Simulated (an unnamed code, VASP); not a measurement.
One calculation of Al4N, two programs

The input INCAR:

```
SYSTEM = Al4N
PREC = Accurate
ENCUT = 520
EDIFF = 1E-6
ISMEAR = 0
SIGMA = 0.1
LREAL = .False.
LASPH = .True.
NELM = 150
ALGO = Normal
ISIF = 2
LWAVE = .False.
LCHARG = .False.
ISPIN = 2
MAGMOM = 0 0 0 0 1
LORBIT = 11
GGA = PE
NBANDS = 20
```

Contents of KPOINTS:

```
regular mesh
0
Gamma
  6 6 4
  0 0 0
```

File POSCAR:

```
Al4N
1.0
    2.5612198000     -1.8118827100      0.0000000000
    2.5612198000      1.8118827100      0.0000000000
   -1.3305830400      0.0000000000      3.8959589700
Al N
4 1
Direct
    0.1575000000      0.1575000000      0.6550000000
    0.8425000000      0.8425000000      0.3450000000
    0.6637000000      0.6637000000      0.6749999800
    0.3363000000      0.3363000000      0.3250000200
    0.5000000000      0.5000000000      0.0000000000
```

Input for the unnamed code:

```yaml
crystal:
  lattice:
    - [2.5612198, -1.81188271, 0.0]
    - [2.5612198, 1.81188271, 0.0]
    - [-1.33058304, 0.0, 3.89595897]
  atoms:
    - { symbol: Al, position: [0.1575, 0.1575, 0.655] }
    - { symbol: Al, position: [0.8425, 0.8425, 0.345] }
    - { symbol: Al, position: [0.6637, 0.6637, 0.67499998] }
    - { symbol: Al, position: [0.3363, 0.3363, 0.32500002] }
    - { symbol: "N", position: [0.5, 0.5, 0.0], spin: 1.0 }
basis:
  ecutwfc: 420
kpoints:
  mp_grid: { grid: [6, 6, 4] }
hamiltonian:
  xc: pbe
scf:
  occupations: { method: gaussian, width: 0.1 }
  lower_state_search: "off"
output:
  forces: true
  stress: true
  eigenvalues: true
  populations: true
magnetization:
  spin_polarized: true
```

Alike in both runs: task single point; functional PBE; k mesh 6 × 6 × 4; occupations gaussian, width 0.1 eV; collinear spin.

|  | VASP | unnamed code |
| --- | --- | --- |
| version | VASP 6.6.1 | unnamed code |
| potentials or method | VASP PAW PBE potentials, release 64 (Al, N) | scalar-relativistic, plane waves, PAW |
| plane-wave cutoff (eV) | 520 | 420 |
| valence electrons in the cell | 17 | 17 |

|  | VASP | unnamed code | unnamed code less VASP |
| --- | --- | --- | --- |
| gap on the k mesh at the Fermi level (eV) | none | none | - |
| rms of the force components (eV/Å) | 9.090 | 9.116 | +0.0256 |
| net moment per atom (μB) | 0.00 | 0.00 | 0.000 |

Atom by atom the forces differ by 0.057 eV/Å (rms over components). A gap of «none» marks a metal or a gap that the smearing closes. With one functional, cell and mesh, what is left measures potentials, basis and numerics. The unnamed code warned: «seeded_moment_not_kept».

Caveats: the k mesh is coarse (spacing up to 0.40 Å⁻¹), so the values aren't converged; forces of over 1 eV/Å show positions far from the minimum, so gaps and moduli don't describe the material at rest.

Time and hardware:

- unnamed code: 16 s of wall time on 1 thread of an Intel Xeon at 2.5 GHz (Skylake/Cascade Lake), started by `dft run input.yaml --threads 1 --pin off --max-ram 2560MiB --backend cpu --events-out ev --progress --plain --runs-dir out`.

Each run was timed once on a host shared with other jobs, which can slow it. A time includes anything else that the run computed. The unnamed code was a development build.
